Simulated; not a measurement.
# Hf on a Gd site in GdNi, calculated

All numbers are calculated (PBE, collinear spin, no spin-orbit coupling; PAW set soft_2, 420 eV, k-mesh 3×3×3), not measured.

The relaxed host crystal (no gap at this level of theory):

```
Gd Ni
1.0
     1.88989   -5.18032    0.00000
     1.88989    5.18032    0.00000
     0.00000    0.00000    4.22084
Gd Ni
2 2
Direct
  0.86097 0.13903 0.25000
  0.13903 0.86097 0.75000
  0.57152 0.42848 0.25000
  0.42848 0.57152 0.75000
```

Supercell of 24 atoms, rows of the matrix [[0,0,-2],[-1,-2,-1],[-2,-1,-1]] times the cell vectors; Hf on a Gd site at (0.861, 0.139, 0.250) in fractions of the cell above. Atoms are relaxed at the host's cell, from a start shaken by 0.03 Å near the defect.

Distances from the Hf atom (Å), by shell of the perfect crystal:

```csv
shell,perfect crystal,"relaxed, charge 0"
6 Ni,2.91 (2.89 to 2.92),2.76 (2.73 to 2.78)
1 Ni,3.00,2.82
```

| charge | moment of the cell (μB) | moment on Hf (μB) | gap of the cell on the mesh (eV) |
| --- | --- | --- | --- |
| 0 | 79.11 | 0.00 | 0.00 |

Formation energy of the neutral defect: 0.18 eV, taking atoms from and to the elements' standard states (no corrections for gases), so it belongs to those chemical potentials alone.

Relaxed cell at charge 0:

```
GdNi Hf_Gd charge 0
1.0
     0.0000    0.0000   -8.4417
    -5.6697   -5.1803   -4.2208
    -5.6697    5.1803   -4.2208
Hf Gd Ni
1 11 12
Direct
  0.8762 0.8646 0.1346
  0.3761 0.8570 0.1422
  0.7107 0.5285 0.8018
  0.2053 0.5324 0.8086
  0.5470 0.1907 0.4668
  0.0417 0.1975 0.4707
  0.6267 0.1376 0.8616
  0.1257 0.1376 0.8616
  0.4634 0.8058 0.5258
  0.9565 0.8058 0.5259
  0.2890 0.4734 0.1934
  0.7958 0.4735 0.1934
  0.8762 0.5922 0.4070
  0.3761 0.5671 0.4322
  0.7186 0.2220 0.0924
  0.2110 0.2308 0.0988
  0.5413 0.9004 0.7685
  0.0337 0.9069 0.7772
  0.6278 0.4314 0.5679
  0.1246 0.4314 0.5678
  0.4771 0.0793 0.2327
  0.9624 0.0794 0.2328
  0.2753 0.7665 0.9199
  0.7898 0.7665 0.9200
```

Caveats: Gd without a U keeps its half-filled shell, but its 4f levels lie too near the Fermi level; open f or d shells may hold a state above the lowest; small supercell, so energies and levels can be off by tenths of an eV; one random start near the defect, so other minima are possible.

Wall times, where recorded: PBE single point (24 atoms), 1.7 min; PBE cell relaxation (4 atoms), 2.6 min; PBE relaxation (24 atoms), 19 min. They ran on 8 threads of Arm Neoverse V1. Launch command: `dft run input.yaml --threads 8 --pin off --max-ram 14336MiB --backend cpu --events-out ev --progress --plain --runs-dir out`. The times give a sense of scale, and aren't a controlled comparison. The machines were shared, so the times are rough. The program was a development build.
